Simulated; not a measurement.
Space group P-3m1 (No. 164). a = 2.622 Å, b = 2.622 Å, c = 29.166 Å, α = 90.00°, β = 90.00°, γ = 120.00°
```json
{"atom": "Cu", "site": "2d", "symmetry": "3m.", "x": "0.6667", "y": "0.3333", "z": "0.1119"}
{"atom": "Cu", "site": "2c", "symmetry": "3m.", "x": "0.0000", "y": "0.0000", "z": "0.1827"}
{"atom": "Cu", "site": "2d", "symmetry": "3m.", "x": "0.3333", "y": "0.6667", "z": "0.2533"}
{"atom": "Cu", "site": "2d", "symmetry": "3m.", "x": "0.6667", "y": "0.3333", "z": "0.3237"}
{"atom": "Cu", "site": "2c", "symmetry": "3m.", "x": "0.0000", "y": "0.0000", "z": "0.3942"}
{"atom": "Cu", "site": "2d", "symmetry": "3m.", "x": "0.3333", "y": "0.6667", "z": "0.4648"}
{"atom": "Ru", "site": "2d", "symmetry": "3m.", "x": "0.3333", "y": "0.6667", "z": "0.0361"}
```

Equation of state of this Cu6Ru structure (not necessarily the ground state), with shape and atoms relaxed at each volume where symmetry leaves them free. It has no gap at any of these volumes. Method: DFT PBE, scalar-relativistic, plane waves, PAW.

Cutoff 420 eV; k points 12×12×1 on the computed 14-atom cell (Γ-centred); Gaussian smearing, width 0.10 eV; no spin polarisation.

```csv
V (Å³/atom),E − E(largest V) (meV/atom),P (GPa)
10.916,62.46,27.43
11.288,9.35,18.60
11.660,-25.01,11.24
12.032,-43.73,5.11
12.404,-49.45,0.00
12.776,-44.32,-4.25
13.148,-30.19,-7.78
13.644,0.00,-11.53
```

**Question.** Fit a third-order Birch–Murnaghan equation, E = E0 + (9V0B0/16)·[(x − 1)³B0' + (x − 1)²(6 − 4x)] with x = (V0/V)^(2/3), to E(V).

**Answer.** V0 = 12.40 Å³/atom, B0 = 155 GPa, B0' = 5.1.

The cell was found from a proposed guess, not taken from experiment.

Of two of the runs behind this (PBE cell relaxation; inputs of 14 atoms), the shorter took 39 s of wall time and the longer 1.7 min, on one thread of Intel Xeon 6975P-C (Granite Rapids). Launch command: `dft run input.yaml --threads 1 --pin off --max-ram 2560MiB --backend cpu --events-out ev --progress --plain --runs-dir out`. The hosts were shared, so the times are rough. The program was a development build.
